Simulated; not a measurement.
# Energy ranking of AlMoW3 structures

These are results of DFT PBE, scalar-relativistic, plane waves, PAW, not measurements. All cells share a 420 eV cutoff and Γ-centred k meshes spaced at most about 0.3 Å⁻¹ (about 0.25 or finer for metals, 2π included). No spin polarisation.

Energies over the elements count from the elements' standard structures at the same level, with no fitted energy shifts.

These are static total energies at zero pressure. Only the structures computed here compete, so a lower one can exist. These runs have no spin–orbit coupling, which can matter for W.

Invented guesses were relaxed alike, and ends that match in structure were merged. ΔE counts from the first row. Coordination counts all near atoms (those within 1.25 times the shortest distance at each site; a plus sign parts nearer from farther groups; a slash parts the counts of unlike sites). The ends were matched against large subsets of the Crystallography Open Database and the Materials Project, so a missing match doesn't prove that a structure is unreported.

| # | reached from | type and space group | atoms | Å³/atom | coordination | ΔE (meV/atom) | gap on mesh (eV) | in databases |
| --- | --- | --- | --- | --- | --- | --- | --- | --- |
| 1 | a cell proposed by chemical analogy | R3m (No. 160) | 5 | 15.8 | Al 14, Mo 8+6, W 14/8+6 | 0 | 0.00 | no match |
| 2 | a cell proposed by chemical analogy | I4mm (No. 107) | 5 | 15.8 | Al 14, Mo 8+6, W 14/8+6 | 57 | 0.00 | no match |
| 3 | a cell proposed by chemical analogy | I4mm (No. 107) | 5 | 15.8 | Al 14, Mo 14, W 14/8+6 | 109 | 0.00 | no match |
| 4 | random cell | P4mm (No. 99) | 5 | 17.5 | Al 10+4, Mo 6, W 6/13 | 610 | 0.00 | no match |
| 5 | CsInBr3 type (P4mm) | P4mm (No. 99) | 5 | 18.4 | Al 4+8, Mo 9, W 5/8+2 | 927 | 0.00 | no match |
| 6 | random cell | P4/mmm (No. 123) | 5 | 17.9 | Al 4, Mo 8+4, W 1+5/6 | 1116 | 0.00 | no match |

The lowest: Space group R3m (No. 160), trigonal, a = 4.481 Å, c = 13.636 Å. Al has 3 Mo at 2.75 Å, 5 W at 2.76–2.83 Å and 6 W at 3.10–3.11 Å; Mo is surrounded by 5 W at 2.65–2.70 Å, 3 Al at 2.75 Å and 6 W at 3.20–3.21 Å; W on its first site has 1 Mo at 2.66 Å, 6 W at 2.70–2.81 Å, 1 Al at 2.82 Å, 3 Al at 3.11 Å and 3 Mo at 3.20 Å; W on its second site is surrounded by 1 Mo at 2.65 Å, 4 W at 2.68–2.70 Å, 3 Al at 2.76 Å, 3 W at 3.19 Å and 3 Mo at 3.21 Å; W on its third site is surrounded by 4 W at 2.68–2.81 Å, 3 Mo at 2.70 Å, 1 Al at 2.83 Å, 3 Al at 3.10 Å and 3 W at 3.19 Å. Its energy over the elements is −0.04 eV/atom. A negative formation energy is needed for stability but isn't enough: competing phases decide. An observed structure of this formula, if there is one, may be missing.

```xyz
5
Lattice="2.2406 1.2936 4.5453 -2.2406 1.2936 4.5453 0.0000 -2.5872 4.5453" Properties=species:S:1:pos:R:3 pbc="T T T"
Al    0.0000    0.0000    0.0086
Mo    0.0000    0.0000    5.4856
W     0.0000    0.0000    2.8287
W     0.0000    0.0000    8.1364
W     0.0000    0.0000   10.8128
```

The second: Space group I4mm (No. 107), tetragonal, a = 3.222 Å, c = 15.264 Å. Al has 4 Mo at 2.75 Å, 4 W at 2.76 Å, 2 W at 2.97–3.00 Å and 4 Al at 3.22 Å; around Mo lie 4 W at 2.69 Å, 4 Al at 2.75 Å, 2 W at 3.09–3.11 Å and 4 Mo at 3.22 Å; around W on its first site lie 4 Mo at 2.69 Å, 4 W at 2.82 Å, 1 Al at 2.97 Å and 5 W at 3.10–3.22 Å; W on its second site has 4 W at 2.69 Å, 4 Al at 2.76 Å, 5 W at 3.10–3.22 Å and 1 Mo at 3.11 Å; 1 more site not described. Counting all near atoms, the first and the second both have Al 14, Mo 8+6, W 14/8+6. Cells relaxed within their symmetry can be saddle points.

```xyz
5
Lattice="-1.6109 1.6109 7.6318 1.6109 -1.6109 7.6318 1.6109 1.6109 -7.6318" Properties=species:S:1:pos:R:3 pbc="T T T"
Al    0.0000    0.0000    0.0097
Mo    0.0000    0.0000    9.1863
W     0.0000    0.0000    2.9810
W     0.0000    0.0000    6.0769
W     0.0000    0.0000   12.2734
```

Some structure types and database cells were kept out of the candidates from the start, so a known form may be missing.
